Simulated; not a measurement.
# HgO: a single-point run

Aim: a sound single-point run of HgO. The structure is shown as the input types it. The cell is built on a prototype (rocksalt) and needn't be the phase found in nature.

Method: density functional or hybrid calculation with the settings of its input, plane waves (as first typed).

2 further runs of the same task are left out: 2 that didn't finish.

### Step 1. The starting structure

The structure is cubic, space group Fm-3m (No. 225). The conventional cell has a = 4.857 Å, b = 4.857 Å, c = 4.857 Å, α = 90.00°, β = 90.00°, γ = 90.00°. Hg (site symmetry m-3m) is surrounded by 6 O at 2.43 Å. Around O (site symmetry m-3m) lie 6 Hg at 2.43 Å.

The input asks for a charge of +0.1 e on the cell.

Structure file:

```cif
data_structure
_symmetry_space_group_name_H-M 'P 1'
_symmetry_Int_Tables_number 1
_cell_length_a 3.4342
_cell_length_b 3.4342
_cell_length_c 3.4342
_cell_angle_alpha 60.000
_cell_angle_beta 60.000
_cell_angle_gamma 60.000
_cell_volume 28.64
loop_
_atom_site_label
_atom_site_type_symbol
_atom_site_fract_x
_atom_site_fract_y
_atom_site_fract_z
_atom_site_occupancy
Hg1 Hg 0.00000 0.00000 0.00000 1
O1 O 0.50000 0.50000 0.50000 1
```

### Step 2. The calculation

File input.yaml:

```yaml
crystal:
  lattice:
    - [0.0, 2.4283474775, 2.4283474775]
    - [2.4283474775, 0.0, 2.4283474775]
    - [2.4283474775, 2.4283474775, 0.0]
  atoms:
    - { symbol: Hg, position: [0.0, 0.0, 0.0] }
    - { symbol: O, position: [0.5, 0.5, 0.5] }
kpoints:
  mp_grid: { grid: [6, 6, 6] }
hamiltonian:
  xc: pbe
scf:
  occupations: { method: fermi_dirac, width: 0.02 }
  n_extra_bands: 4
  max_iter: 75
output:
  forces: true
  stress: true
  eigenvalues: true
total_charge: 0.1
```

Run with:

```
dft run input.yaml --threads 4 --pin off --max-ram 3686MiB --backend cpu --events-out ev --progress --plain --runs-dir out
```

What happens when this is run?

The program finished normally. Convergence says nothing about whether the input makes sense.

Look at the input: total_charge is 0.1. The net charge is not the one intended, so the run treats another number of electrons.

Run again and compare: delete total_charge (the default then holds).

Run times: of two timed runs behind this (inputs of 2 atoms), the shorter took 0.35 s of wall time and the longer 0.5 s, on 4 threads of Arm Neoverse V1. For example: PBE single point, 0.35 s. The hosts were shared, and the program was a development build.
